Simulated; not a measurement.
A plane-wave run on BaZrO3

input.yaml

```yaml
crystal:
  lattice:
    - [4.16613858, 0.00522941, -0.01544879]
    - [0.00522941, 4.25749594, 0.01423862]
    - [-0.01544879, 0.01423862, 4.20014376]
  atoms:
    - { symbol: O, position: [0.024662, 0.522076, 0.481735] }
    - { symbol: O, position: [0.486151, 0.000549, 0.51269] }
    - { symbol: O, position: [0.487582, 0.477441, 0.988143] }
    - { symbol: Ba, position: [0.993078, 0.019706, 0.01314] }
    - { symbol: Zr, position: [0.52711, 0.51248, 0.478143] }
kpoints:
  mp_grid: { grid: [4, 4, 4], shift: [0.0, 0.5, 0.5] }
magnetization:
  spin_polarized: false
scf:
  occupations: { method: fermi_dirac }
  lower_state_search: "off"
  max_iter: 200
hamiltonian:
  pseudopotentials: { kind: paw }
  xc: r2scan
basis:
  ecutwfc: 500
  fft_grid_basis: typed
output:
  forces: true
  stress: true
  eigenvalues: true
  bader: true
  populations: true
  elf: true
  write_potential: true
  volumetric_format: npy
  dos:
    e_range: [-12, 8]
    de: 0.05
    projected: { site_lists: { Ba: [Ba], O: [O], Zr: [Zr] } }
  write_density: true
checkpoint:
  read: saved_state
```

Launched with:

```sh
dft run input.yaml --threads 1 --pin off --max-ram 2560MiB --backend cpu --events-out ev --progress --plain --runs-dir out
```

The run starts from an earlier solution of this cell. 

Output (shortened):

```
Free energy (F): -11875.1619 eV
Harris-Foulkes:  -11875.1619 eV  (|F-HF|=1.84e-8)
Internal energy: -11875.1619 eV  (E = F + TS)
E sigma→0 (E₀):  -11875.1619 eV
Fermi energy:    11.4047 eV
--- Stress (GPa, compression-positive) ---
        1.8372      -0.3259       0.3296
       -0.3259      -2.5470      -0.3500
        0.3296      -0.3500      -0.7092
  P = ⅓ Tr σ = -0.4730 GPa (-4.730 kbar)
--- Löwdin populations: 5 sites ---
  site symbol       q [e]
     0      O      6.9005
     1      O      6.9369
     2      O      6.9175
     3     Ba      8.1928
     4     Zr     10.6818
  spilling = 0.0093 (of n_electrons = 40.0000)
```

Absolute energies hang on the potentials; compare differences alone.

Origin: a known structure type with other elements, at an estimated volume, so it need not be a known compound.

Time and hardware: the run behind this (5 atoms in its input) needed 51 s (wall time) on one thread (processor not recorded). The program was a development build.
